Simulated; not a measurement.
# KHfO2: computed properties

Method: DFT PBE, scalar-relativistic, plane waves, PAW.

Settings: cutoff 420 eV, Γ-centred mesh 12×12×16 on the computed 4-atom cell, Gaussian smearing of 0.10 eV; no spin polarisation.

The structure is relaxed at this level of theory with its symmetry kept, and needn't be the ground state of this composition.

```xyz
4
Lattice="4.1888 0.0000 0.0000 0.0000 4.1888 0.0000 0.0000 0.0000 2.8120" Properties=species:S:1:pos:R:3 pbc="T T T"
K     0.0000    0.0000    0.0000
Hf    2.0944    2.0944    0.0000
O     2.0944    0.0000    1.4060
O     0.0000    2.0944    1.4060
```

| Quantity | Value |
| --- | --- |
| Space group | P4/mmm (No. 123) |
| Volume per atom | 83.2 bohr³ |
| Formation energy from the elements' standard states (uncorrected) | -1.363 eV/atom |
| Kohn–Sham band gap | none (metal) |
| Density of states at the Fermi level | 0.5 states/eV per cell |
| Orbital (Löwdin) character within 0.5 eV of the Fermi level | Hf 5d 86 % |
| Bader charge by site (e) | K (1 in the cell) 0.69, Hf (1 in the cell) 1.96, O (2 in the cell) -1.33 |

Spin-orbit coupling is left out, which matters for the bands of heavy elements.

Another cell of KHfO2 relaxed alike, in Pmmm, lies 1.00 eV/atom lower, so this cell isn't the stable form at this level.

The cell was found from a structure generator's guess, not taken from experiment. Löwdin shares on free-atom orbitals overweight diffuse shells.

Wall time of the runs with 4 atoms in the input, where recorded: PBE single point, 98 s; PBE cell relaxation (2 runs), 2.1 to 2.4 min each. They ran on one thread of Intel Xeon Platinum 8259CL (Skylake/Cascade Lake). Launch command: `dft run input.yaml --threads 1 --pin off --max-ram 2560MiB --backend cpu --events-out ev --progress --plain --runs-dir out`. Each time covers all that its run computed. The hosts were shared, and the program was a development build.
